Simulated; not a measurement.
Run, KAgPS4

The input, for the program (plane waves, PAW):

```yaml
crystal:
  lattice:
    - [-3.370268, 3.253396, 4.096412]
    - [3.333131, -3.28519, 4.092064]
    - [3.381853, 3.296775, -4.122282]
  atoms:
    - { symbol: K, position: [0.489082, 0.514928, 0.999112] }
    - { symbol: Ag, position: [0.768861, 0.245815, 0.530925] }
    - { symbol: P, position: [0.987838, 0.99167, 0.964944] }
    - { symbol: S, position: [0.306428, 0.308758, 0.361714] }
    - { symbol: S, position: [0.684324, 0.029241, 0.988185] }
    - { symbol: S, position: [0.954688, 0.960247, 0.629017] }
    - { symbol: S, position: [0.070445, 0.712011, 0.02892] }
kpoints:
  mp_grid: { grid: [4, 4, 4], shift: [0.5, 0.5, 0.5] }
magnetization:
  spin_polarized: false
scf:
  occupations: { method: fermi_dirac }
  lower_state_search: "off"
  max_iter: 200
hamiltonian:
  pseudopotentials: { kind: paw }
  xc: pbe
total_charge: -1
basis:
  ecutwfc: 420
  fft_grid_basis: typed
output:
  forces: true
  stress: true
  eigenvalues: true
  bader: true
  populations: true
  elf: true
  write_potential: true
  volumetric_format: npy
  dos:
    e_range: [-12, 8]
    de: 0.05
    projected: { site_lists: { Ag: [Ag], K: [K], P: [P], S: [S] } }
checkpoint:
  read: saved_state
```

The run starts from an earlier solution of this cell. 

Output (shortened):

```
SCF iter   1: F=—  Δρ=6.76e-4  dr2=2.89e-4
SCF iter   2: F=—  Δρ=3.47e-4  dr2=6.99e-5
SCF iter   3: F=—  Δρ=4.53e-5  dr2=4.81e-6
SCF iter   4: F=—  Δρ=1.76e-5  dr2=6.11e-7
SCF iter   5: F=—  Δρ=8.82e-6  dr2=1.30e-7
SCF iter   6: F=-13490.4066 eV  Δρ=2.89e-6  dr2=1.51e-8
Free energy (F): -13490.4066 eV
Harris-Foulkes:  -13490.4066 eV  (|F-HF|=8.43e-9)
Internal energy: -13490.4066 eV  (E = F + TS)
E sigma→0 (E₀):  -13490.4066 eV
Entropy (-TS):    0.0000 eV (-0.001 meV/atom)
Fermi energy:    6.0651 eV
--- Per-component energies (eV) ---
  E_band       = -591.1870
  E_kinetic    = 1299.4057
  E_local      = -5424.2021  (includes V_loc(G=0)·N_el)
  E_nonlocal   = 242.6788
  E_hartree    = 2292.7436
  E_xc         = -780.2378
  E_vxc        = -823.3515  (∫ρ·V_xc dr)
  E_paw        = -7656.9255  (= ΣΔE_a)
  E_vpaw       = -471.1990  (= ΣTr[D̂ρ^β])
  E_aug_tail   = 0.0003  (compensation charges beyond the density's cutoff)
  E_ewald      = -3463.8696
  E_smearing   =  0.0000  (= −TS)
  E_deformation_potential = -10.8400  (in the stress; not in F)
--- Forces (eV/Å), atoms counted from 1 ---
  atom   1  K     -0.2208     0.1723     0.0013
  atom   2  Ag     0.6358    -0.8884     0.2159
  atom   3  P      1.8399     2.2075    -0.7773
  atom   4  S     -0.1745     0.0182     1.1485
  atom   5  S      0.6809    -0.9991    -0.8068
  atom   6  S     -1.6133    -0.4889     1.1110
  atom   7  S     -1.1478    -0.0215    -0.8925
--- Stress (GPa, compression-positive) ---
        1.5319      -0.9837       0.0618
       -0.9837       1.3530      -0.9406
        0.0618      -0.9406       2.4291
  P = ⅓ Tr σ = 1.7713 GPa (17.713 kbar)
--- Löwdin populations: 7 sites ---
  site symbol       q [e]
     0      K      8.3312
     1     Ag     18.5183
     2      P      4.0711
     3      S      6.6739
     4      S      6.6303
     5      S      6.5199
     6      S      6.6211
  spilling = 0.0109 (of n_electrons = 58.0000)
```

Total energies depend on the potentials used, so only differences within one code and one set of settings carry meaning.

Origin: a cell with a point defect, so it need not be a known compound. Caveats: atoms or cell far from equilibrium; charged cell with a uniform background.

Timing: the run behind this (7 atoms in its input) took 74 s of wall time on one thread (processor not recorded). The program was a development build.
